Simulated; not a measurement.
Level of theory: DFT PBE, scalar-relativistic, plane waves, PAW. Cutoff 420 eV, Γ-centred meshes of about 0.25 Å⁻¹ or finer for metals and 0.3 Å⁻¹ for insulators (2π included), Gaussian smearing. No spin polarisation.

Temperature and zero-point effects are left out.

Two relaxed structures of Sn2GeTe4:

A. Space group Fd-3m (No. 227), cubic, a = 12.555 Å. Sn is surrounded by 6 Te at 3.14 Å; Ge is surrounded by 4 Te at 2.72 Å; Te is surrounded by 1 Ge at 2.72 Å and 3 Sn at 3.14 Å.

B. Space group R-3m (No. 166), trigonal, a = 4.265 Å, c = 41.876 Å. Sn is surrounded by 3 Te at 2.98 Å and 3 Te at 3.22 Å; Ge is surrounded by 6 Te at 2.98 Å; Te on its first site has 3 Sn at 2.98 Å; Te on its second site is surrounded by 3 Ge at 2.98 Å and 3 Sn at 3.22 Å.

Question: Which is lower in energy, and by how much?

Answer: B is lower, by 58 meV/atom. A has the spinel type, space group Fd-3m (No. 227), 35.3 Å³/atom and no gap on its mesh; B has space group R-3m (No. 166), 31.4 Å³/atom and no gap. Both come from trial cells of a structure search.

No dispersion correction is applied, so the spacing and binding between layers, chains or molecules are poorly described (R-3m), and this can change margins and order among such cells. These runs have no spin–orbit coupling, which can matter for Te. Cells relaxed within their symmetry can be saddle points.

Time and hardware: of two of the runs behind this (PBE cell relaxation; inputs of 7 to 14 atoms), the shorter took 3.4 min of wall time and the longer 20 min, on one thread of Intel Xeon at 2.7 GHz. Launch command: `dft run input.yaml --threads 1 --pin off --max-ram 2560MiB --backend cpu --events-out ev --progress --plain --runs-dir out`. The hosts were shared, and the program was a development build.
